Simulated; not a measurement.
**Relaxing nickel (dhcp)**

All numbers below come from DFT, PBEsol, plane waves (420 eV) with PAW, scalar-relativistic. The PAW files were generated under PBE, with cores re-solved for the functional.

k-point mesh 14×14×4, Fermi-Dirac smearing 0.05 eV, starting moments 0.80 ×4 μB. Cell and atoms relax.

Starting structure:

```yaml
crystal:
  lattice:
    - [2.491755966, 0.0, 0.0]
    - [-1.245877983, 2.1579239666, 0.0]
    - [0.0, 0.0, 8.138074985]
  atoms:
    - { symbol: Ni, position: [0.0, 0.0, 0.0], spin: 0.8 }
    - { symbol: Ni, position: [0.0, 0.0, 0.5], spin: 0.8 }
    - { symbol: Ni, position: [0.3333333333, 0.6666666667, 0.25], spin: 0.8 }
    - { symbol: Ni, position: [0.6666666667, 0.3333333333, 0.75], spin: 0.8 }
hamiltonian:
  xc: pbesol
  pseudopotentials:
    kind: paw
    paw:
      Ni: "pseudopotentials/Ni.paw"
basis:
  ecutwfc: 420
  fft_grid_basis: typed
kpoints:
  mp_grid: { grid: [14, 14, 4], shift: [0, 0, 0] }
magnetization:
  spin_polarized: true
scf:
  occupations: { method: fermi_dirac, width: 0.05 }
relax:
  max_steps: 60
  f_tol: 0.01
  cell: {}
```

The pressure at the start is -10.2 GPa. By how much does the volume change?

From 10.94 to 10.39 Å³ per atom, -5.0 %. The final cell has a = 2.447 Å, c = 8.018 Å (c/a = 3.277).

How much energy does the relaxation gain?

18.4 meV per atom.

Path of the relaxation (the plane waves are chosen anew near the end, which can shift the energy a little):

```
step  E − E(final) (meV/atom)  V (Å³/atom)  P (GPa)  max force (eV/Å)
   0                    18.37       10.940   -10.22             0.000
   1                     4.29       10.653    -5.26             0.000
   2                    -0.16       10.364     0.62             0.000
   3                    -0.21       10.392     0.00             0.000
   4                     0.00       10.392     0.02             0.000
```

Which magnetic state does it end in?

ferromagnetic, net 0.61 μB per atom; moments 0.65 ×2, 0.63 ×2 μB.

The PBEsol relaxation behind this (4 atoms in its input) needed 64 s of wall time on 2 threads of Intel Xeon Platinum 8259CL (Skylake/Cascade Lake). The host was shared with other jobs. The program was a development build.
